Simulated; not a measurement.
Molecular dynamics on a 1×1×1 supercell (4 atoms) of ZnGeSb₂ (ordering on zincblende), relaxed with r2SCAN. Forces come from PBEsol in a plane-wave code: a Langevin thermostat at fixed volume, 1000 K, steps of 3 fs. Computed, non-magnetic; the trajectory is short and the cell small, so nothing here is a converged average. The structure comes from a prototype and may be hypothetical.

```yaml
crystal:
  lattice:
    - [2.1699285086, 1.2528088085, 7.0326785579]
    - [-2.1699285086, 1.2528088085, 7.0326785579]
    - [0.0, -2.5056176173, 7.0326785578]
  atoms:
    - { symbol: Zn, position: [1.0073966029, 0.0073966029, 0.0073966029] }
    - { symbol: Ge, position: [0.4938870788, 0.4938870788, 0.4938870788] }
    - { symbol: Sb, position: [0.3695462422, 0.3695462422, 0.3695462422] }
    - { symbol: Sb, position: [0.8791700762, 0.8791700762, 0.8791700762] }
kpoints:
  mp_grid: { grid: [4, 4, 4] }
hamiltonian:
  xc: pbesol
scf:
  occupations: { method: fermi_dirac, width: 0.086 }
md:
  ensemble: nvt_langevin
  temperature: 1000
  timestep: 3.0
  n_steps: 40
  initial_velocities: maxwell_boltzmann
  seed: 7923
```

Run as `dft run input.yaml --threads 4 --pin off --max-ram 3686MiB --backend cpu --events-out ev --progress --plain --runs-dir out`. It took 110 s on 4 threads of Arm Neoverse V1 (shared host); peak host memory 0.53 GiB.

```
step  t (fs)  T (K)  free energy F from step 0 (meV/atom)  kinetic energy (meV/atom)  largest force (eV/Å)
   0       0    750                                   0.0                       96.9                  0.30
   1       3    784                                   0.0                      101.3                  0.24
   2       6    738                                   2.4                       95.4                  0.47
   3       9    639                                   6.8                       82.6                  0.71
   4      12    698                                  12.7                       90.2                  0.94
   5      15    598                                  19.8                       77.3                  1.15
   6      18    645                                  27.7                       83.3                  1.33
   7      21    470                                  35.0                       60.7                  1.47
   8      24    505                                  41.2                       65.3                  1.56
   9      27    484                                  46.6                       62.5                  1.62
  10      30    478                                  51.0                       61.8                  1.64
  11      33    478                                  54.4                       61.8                  1.62
  12      36    679                                  57.7                       87.7                  1.57
  13      39    621                                  61.9                       80.2                  1.49
  14      42    564                                  65.6                       72.9                  1.42
  15      45    440                                  68.5                       56.9                  1.40
  16      48    447                                  71.8                       57.7                  1.41
  17      51    463                                  75.4                       59.9                  1.44
  18      54    427                                  79.4                       55.2                  1.49
  19      57    494                                  84.2                       63.9                  1.56
  20      60    427                                  88.8                       55.2                  1.62
  21      63    434                                  93.4                       56.1                  1.67
  22      66    454                                  97.7                       58.7                  1.71
  23      69    371                                 100.6                       48.0                  1.75
  24      72    399                                 102.6                       51.5                  1.77
  25      75    451                                 104.0                       58.3                  1.76
  26      78    342                                 104.9                       44.2                  1.73
  27      81    545                                 104.6                       70.5                  1.68
  28      84    452                                 102.2                       58.5                  1.60
  29      87    512                                  98.0                       66.2                  1.49
  30      90    459                                  93.9                       59.4                  1.40
  31      93    438                                  90.1                       56.6                  1.34
  32      96    454                                  87.1                       58.6                  1.30
  33      99    435                                  84.6                       56.2                  1.26
  34     102    423                                  81.2                       54.7                  1.20
  35     105    534                                  77.4                       69.0                  1.14
  36     108    485                                  74.2                       62.7                  1.10
  37     111    435                                  72.2                       56.3                  1.05
  38     114    613                                  70.4                       79.3                  1.01
  39     117    907                                  69.2                      117.2                  1.04
  40     120    953                                  68.8                      123.2                  1.08
```

The temperature starts at 750 K, is lowest at step 26 (342 K, 78 fs) and ends at 953 K. The atoms start on their lattice sites with kinetic energy alone, so much of it first passes into potential energy. The first value is 3/4 of the setting, since velocities are drawn without the motion of the centre of mass and T is counted over all atoms. By the last step the atoms have moved 0.20 Å in the root mean square, the drift of the whole cell taken out, 0.24 Å at most.

Positions (Å) and forces (eV/Å) at step 40:
```
Zn   2.328   1.141   6.912    -0.144   0.455   0.729
Ge   0.085  -0.229  10.477    -0.600   0.237  -0.381
Sb   0.124   0.033   7.907     0.153  -0.519  -0.932
Sb   0.002  -0.207  18.394     0.590  -0.173   0.585
```
